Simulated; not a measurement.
LaS (rocksalt structure)

Computed with an electronic-structure code (plane waves, PAW, 420 eV cutoff): PBE, scalar-relativistic, no spin polarisation, Γ-centred 10×10×10 mesh, 0.05 eV Gaussian smearing; PAW files: the program's generated set soft_2.

```
CELL_PARAMETERS angstrom
0.00000 2.94118 2.94118
2.94118 0.00000 2.94118
2.94118 2.94118 0.00000
ATOMIC_POSITIONS crystal
La 0.50000 0.50000 0.50000
S 0.00000 0.00000 0.00000
```

The start was a prototype's sites filled with these elements; the Crystallography Open Database holds the compound in this structure.

The cell has space group Fm-3m (read at 0.01 Å). In it the stress is 0.00, 0.00, 0.00, 0.00, 0.00, 0.00 GPa and the largest force component 0.000 eV/Å. Each change below starts from this cell, without further relaxation. Stress is in GPa, positive in compression, in the order xx, yy, zz, yz, xz, xy; energies are counted from the cell above and are free energies with the smearing's entropy, which match forces and stress in a metal.

Q: One atom was moved along a Cartesian axis, and these forces appeared. Which atom, and about how far?
```
atom  Fx (eV/Å)      Fy     Fz
 La1      0.000  -0.749  0.000
  S2      0.000   0.749  0.000
```

A: Atom 1 (La) is moved by 0.12 Å along y; the energy changes by 44.5 meV per cell. Moving the other atom the opposite way is the same thing.

Q: What happens when atom 1 (La) is moved by 0.05 Å along x?

A: The energy changes by 7.6 meV per cell, and the force on it along the shift is -0.306 eV/Å (−F/u = 6.12 eV/Å²). Stress: 0.21, 0.00, 0.00, 0.00, 0.00, 0.00.
| atom | Fx (eV/Å) | Fy | Fz |
| --- | --- | --- | --- |
| La1 | -0.306 | 0.000 | 0.000 |
| S2 | 0.306 | 0.000 | 0.000 |
In a harmonic crystal the energy would rise by −½F·u = ½ × 6.12 × 0.05² eV = 7.7 meV, which matches.

Q: A single strain component, atoms carried along, gave the stress -0.41, -3.50, -0.41, 0.00, 0.00, 0.00. Which component, and about how large?

A: An engineering strain of 2 % in yy; the energy changes by 11.6 meV per cell.

Q: What stress follows from an engineering strain of -1 % in yz, atoms carried along?

A: 0.00, 0.00, 0.00, 0.25, 0.00, 0.00 GPa; the energy changes by 0.4 meV per cell.
The change of the stress over the strain gives a clamped-atom stiffness of about 25 GPa for this component.

Q: All atoms and the cell are disturbed at random:
```
CELL_PARAMETERS angstrom
-0.05568 2.91536 2.96767
2.97423 -0.04661 2.95861
2.96600 2.89808 -0.03839
ATOMIC_POSITIONS crystal
La 0.53274 0.44737 0.51909
S 0.96726 0.05263 0.98091
```
Give the energy change, the stress and the forces.

A: 453.8 meV per cell; stress -0.19, 7.80, -1.35, 1.01, -0.15, 1.78 GPa.
```tsv
atom	Fx (eV/Å)	Fy	Fz
La1	0.923	-2.024	0.513
S2	-0.923	2.024	-0.513
```

Q: All atoms and the cell are disturbed at random:
```xyz
2
Lattice="0.0369 2.9662 2.9644 2.9386 0.0290 2.9722 2.9549 2.9903 0.0128" Properties=species:S:1:pos:R:3 pbc="T T T"
La    2.8372    2.9863    2.8998
S     0.1280    0.0065    0.0749
```
Give the energy change, the stress and the forces.

A: 280.7 meV per cell; stress 6.02, -1.22, 0.73, -0.09, -1.15, -0.39 GPa.
| atom | Fx (eV/Å) | Fy | Fz |
| --- | --- | --- | --- |
| La1 | 1.685 | 0.079 | 0.810 |
| S2 | -1.685 | -0.079 | -0.810 |

Scalar-relativistic only: spin–orbit splittings of the heavy atoms' levels are missing. The cell is a metal with an odd number of electrons, and spin polarisation wasn't tried.

Time and hardware: 7 timed runs behind this (PBE single point; inputs of 2 atoms) took 4 to 29 s of wall time each (median 8.6 s), on 2 threads of Arm Neoverse N1. Launch command: `dft run input.yaml --threads 2 --pin off --max-ram 3072MiB --backend cpu --events-out ev --progress --plain --runs-dir out`. The hosts were shared with other jobs. The program was a development build.
